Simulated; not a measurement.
GePd: projected density of states with r2SCAN+U

The system is GePd.

```
Ge Pd
1.0
     3.17167    0.00000    0.00000
     0.00000    3.17167    0.00000
     0.00000    0.00000    3.17167
Ge Pd
1 1
Direct
  0.00000 0.00000 0.00000
  0.50000 0.50000 0.50000
```

The cell was built by a generator and needn't be a form met in nature.

```
Program             : unnamed code
Task                : projected density of states
Functional          : r2SCAN
Potentials or basis : built-in PAW
Cutoff              : 500 eV (not typed: the program's choice for these potentials)
k mesh              : 8 × 8 × 8
Occupations         : fermi-dirac, width 0.05 eV
Spin                : no spin polarisation
Hubbard terms       : Pd d U = 5 eV
Hubbard projectors  : ortho-atomic (the default)
Double counting     : fll (the default)
```

```yaml
Pressure: -1.7 GPa
Band_gap_on_the_k_mesh: none (metal or under the smearing width)
Density_of_states_at_the_Fermi_level: 0.81 states/eV per cell
```

Levels at points of the mesh, in eV from the Fermi level:
| k point | band 13 | band 14 | band 15 | band 16 | band 17 | band 18 | band 19 | band 20 |
| --- | --- | --- | --- | --- | --- | --- | --- | --- |
| (0.00, 0.00, 0.00) | -3.53 | -3.53 | -3.53 | 2.69 | 2.69 | 2.69 | 7.46 | 10.23 |
| (0.00, 0.00, -0.50) | -4.71 | -4.71 | -3.45 | -1.97 | 6.79 | 6.79 | 8.74 | 9.67 |
| (0.00, -0.50, -0.50) | -4.22 | -3.38 | -3.38 | -3.05 | -0.78 | 3.13 | 5.89 | 13.05 |
| (-0.50, -0.50, -0.50) | -5.03 | -3.00 | -3.00 | 3.36 | 3.36 | 3.36 | 3.90 | 3.90 |

States per cell in windows of 1 eV (zero at the Fermi level; states under -8 eV left out):
```csv
from (eV),total,Pd 4d,Ge 4p,Ge 4s,Pd 4s
-8.0,0.06,0.03,0.02,0.01,0.00
-7.0,1.14,0.72,0.38,0.02,0.01
-6.0,2.74,2.28,0.43,0.01,0.01
-5.0,3.71,3.36,0.29,0.04,0.00
-4.0,2.06,1.76,0.20,0.08,0.00
-3.0,0.59,0.32,0.17,0.09,0.00
-2.0,0.95,0.39,0.47,0.06,0.01
-1.0,0.77,0.19,0.40,0.14,0.00
0.0,0.81,0.14,0.47,0.15,0.00
1.0,0.57,0.08,0.37,0.09,0.00
2.0,0.52,0.05,0.39,0.04,0.00
3.0,0.92,0.09,0.59,0.02,0.00
4.0,0.92,0.06,0.57,0.01,0.00
5.0,0.95,0.04,0.57,0.00,0.00
6.0,0.51,0.01,0.12,0.00,0.00
7.0,0.43,0.01,0.02,0.00,0.00
```

Eigenvalues of the final occupation matrices:
```
  site  spin  trace               eigenvalues
site 1     1   4.74  0.92 0.92 0.92 0.98 0.98
```

Run time: 4.8 s on 2 threads of Intel(R) Xeon(R) Platinum 8259CL CPU @ 2.50GHz (Skylake/Cascade Lake), with other jobs on the host, peak memory 0.44 GiB.

Caveat: U without spin polarisation on a metal has little footing; the PAW data sets come from PBE, with cores solved anew for the run's functional, which leaves a small shift of forces and pressure; the U is typed as a test and isn't derived for this compound; the density of states is complete only up to the lowest level of the last band computed.
